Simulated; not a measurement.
A crystal relaxed with r2SCAN has space group Pmm2 (No. 25) and a = 3.632 Å, b = 7.267 Å, c = 5.133 Å.

| atom | site | x | y | z |
| --- | --- | --- | --- | --- |
| As | 1a | 0.0000 | 0.0000 | 0.0043 |
| B | 1c | 0.5000 | 0.0000 | 0.7782 |
| Xx | 2h | 0.5000 | 0.7577 | 0.5001 |
| B | 2g | 0.0000 | 0.7651 | 0.2400 |
| Xx | 1b | 0.0000 | 0.5000 | 0.9973 |
| B | 1d | 0.5000 | 0.5000 | 0.7401 |

The r2SCAN gap is indirect, 0.84 eV (Γ to Γ–Z (0.31 of the way from Γ)), below the direct gap of 0.86 eV at Γ. HSE06 gives an indirect gap of 1.27 eV, from Γ to Γ–Z (0.31 of the way from Γ); the least direct gap is 1.29 eV at Γ. The lowest empty level at X lies only 39 meV higher, so the place of the conduction bottom isn't settled. The PBE gap is indirect, 0.72 eV (Γ to Γ–Z (0.30 of the way from Γ)), below the direct gap of 0.75 eV at Γ. Meshes: r2SCAN 8×4×6, HSE06 4×2×4, PBE 8×4×6.

Question: Which element is Xx?
A. P
B. Ta
C. Bi
D. Sb

Answer: D. Xx is Sb: B4Sb3As as one 8-atom ordering (Pmm2) on the zincblende lattice. Around As lie 4 B at 2.09–2.16 Å; around B lie 2 As at 2.16 Å and 2 Sb at 2.27 Å; around Sb lie 4 B at 2.24–2.27 Å; around B lie 1 As at 2.09 Å and 3 Sb at 2.25–2.29 Å; around Sb lie 4 B at 2.25–2.29 Å; around B lie 4 Sb at 2.24–2.25 Å.

These are computed values for a spin-unpolarised cell that may be hypothetical; none is a measurement.

No spin-orbit coupling is included; it can move band edges with weight on the heavy atoms by tenths of an eV.

Where an edge lies off the special points, it is a point of the mesh or the k point where a search put PBE's edge or least direct gap, reused for the other functionals, whose own edges may lie a little apart; PBE's own value is read along its path and can be a few hundredths of an eV high.

The meshes of the hybrids are coarse, so their gaps aren't converged to the digits shown.

Cost: 6 timed runs behind this (inputs of 8 atoms) needed 26 s to 3 min of wall time each (median 66 s), on 4 threads of Arm Neoverse V1. For example: PBE band structure, 26 s; r2SCAN single point, 34 s; PBE relaxation, 54 s; r2SCAN relaxation, 78 s; HSE06 single point, 2.8 min. Launch command: `dft run input.yaml --threads 4 --pin off --max-ram 6451MiB --backend cpu --events-out ev --progress --plain --runs-dir out`. This isn't a like-for-like benchmark. The hosts were shared with other jobs. The program was a development build.
